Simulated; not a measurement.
## Is this Li₂Zr₂O₃ structure a true minimum?

It was reached by relaxing an invented guess, and it needn't be the stable form of this composition.

Theory: DFT PBE, scalar-relativistic, plane waves, PAW. Settings: cutoff 420 eV, Γ-centred mesh 10×10×6 on the computed 7-atom cell, Gaussian smearing of 0.10 eV; no spin polarisation.

The cell below (7 atoms, space group C2/m (No. 12)) is relaxed within its symmetry.

```
Li Zr O
1.0
     5.58713   -1.52252   -0.01571
     5.58713    1.52252   -0.01571
    -1.79604    0.00000    4.80447
Li Zr O
2 2 3
Cartesian
  9.1476 0.0000 0.7222
  0.2307 0.0000 4.0509
  6.2390 0.0000 1.4641
  3.1393 0.0000 3.3089
  0.0000 0.0000 0.0000
  2.3112 0.0000 1.2700
  7.0670 0.0000 3.5030
```

For the test it was strained at random (σ = 1.5 % a component), the atoms were moved at random (σ = 0.10 Å), and all was relaxed again on a coarse 8×4×8 mesh (in the run’s order of axes) with 0.20 eV smearing, with no symmetry imposed.

Q: Is the structure stable against such a distortion?

A: It returns, within 1 meV/atom of the unmoved cell on that mesh and with the same symmetry when read at 0.1 Å (P-1 at 0.01 Å, so small strains and shifts remain). So it is stable against the distortions that fit this cell and that this random move excites. Modes that don't fit the cell aren't tested.

Wall time of the runs with 7 atoms in the input, where recorded: PBE single point, 7.4 s; PBE cell relaxation (2 runs), 2.7 to 3 min each. They ran on one thread of Intel Xeon Platinum 8488C (Sapphire Rapids). The times give a sense of scale, and aren't a controlled comparison. The hosts were shared, so the times are rough. The program was a development build.
